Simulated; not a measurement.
**NiSn: from a trial structure to a relaxed crystal**

Level of theory: DFT r2SCAN, scalar-relativistic, plane waves, PAW. Cutoff 500 eV, Γ-centred k mesh, Gaussian smearing, no spin polarisation in the final step.

NiSn was placed on the rock salt structure type (Fm-3m, No. 225), with Ni in place of Na, Sn in place of Cl, at a guessed volume.

```xyz
2
Lattice="0.0000 2.6369 2.6369 2.6369 0.0000 2.6369 2.6369 2.6369 0.0000" Properties=species:S:1:pos:R:3 pbc="T T T"
Ni    0.0000    0.0000    0.0000
Sn    2.6369    2.6369    2.6369
```

Steps on the 18×18×18 mesh (2 atoms). 4 of 5 steps are shown, and the free energy counts from the last. Trial steps that were taken back and renewals of the plane-wave basis can be among the rows.

| step | ΔF (meV/atom) | V (Å³/atom) | P (GPa) |
| --- | --- | --- | --- |
| 1 | 6.6 | 18.33 | -3.33 |
| 2 | 0.1 | 17.56 | 0.99 |
| 3 | -0.3 | 17.73 | -0.06 |
| 5 | 0.0 | 17.72 | -0.02 |

A final relaxation ran on a 18×18×18 mesh. The relaxed crystal, Fm-3m (No. 225):

```cif
data_structure
_symmetry_space_group_name_H-M 'Fm-3m'
_symmetry_Int_Tables_number 225
_cell_length_a 5.2142
_cell_length_b 5.2142
_cell_length_c 5.2142
_cell_angle_alpha 90.000
_cell_angle_beta 90.000
_cell_angle_gamma 90.000
_cell_volume 141.76
loop_
_atom_site_label
_atom_site_type_symbol
_atom_site_symmetry_multiplicity
_atom_site_Wyckoff_symbol
_atom_site_fract_x
_atom_site_fract_y
_atom_site_fract_z
_atom_site_occupancy
Ni1 Ni 4 a 0.00000 0.00000 0.00000 1
Sn1 Sn 4 b 0.50000 0.00000 0.00000 1
```

```yaml
Volume_per_atom: 17.72 Å³
Density: 8.31 g/cm³
Energy_over_the_elements: 0.17 eV/atom
Gap_on_the_18×18×18_mesh: 0 eV (a metal)
```

Formation energies are uncorrected and refer to the elements' standard structures at the same level.

The final run used a 18×18×18 mesh on its 2-atom cell and 0.10 eV smearing. The k mesh leaves about 4 meV/atom of noise in metals.

A structure relaxed within its symmetry needn't be a true minimum.

Time and hardware: 4 timed runs behind this took 16 s to 1.9 min of wall time each, on one thread (processor not recorded). For example: r2SCAN single point, 16 s; r2SCAN cell relaxation, 1.9 min. Launch command of the longest: `dft run input.yaml --threads 1 --pin off --max-ram 2560MiB --backend cpu --events-out ev --progress --plain --runs-dir out`. This isn't a like-for-like benchmark. The program was a development build.
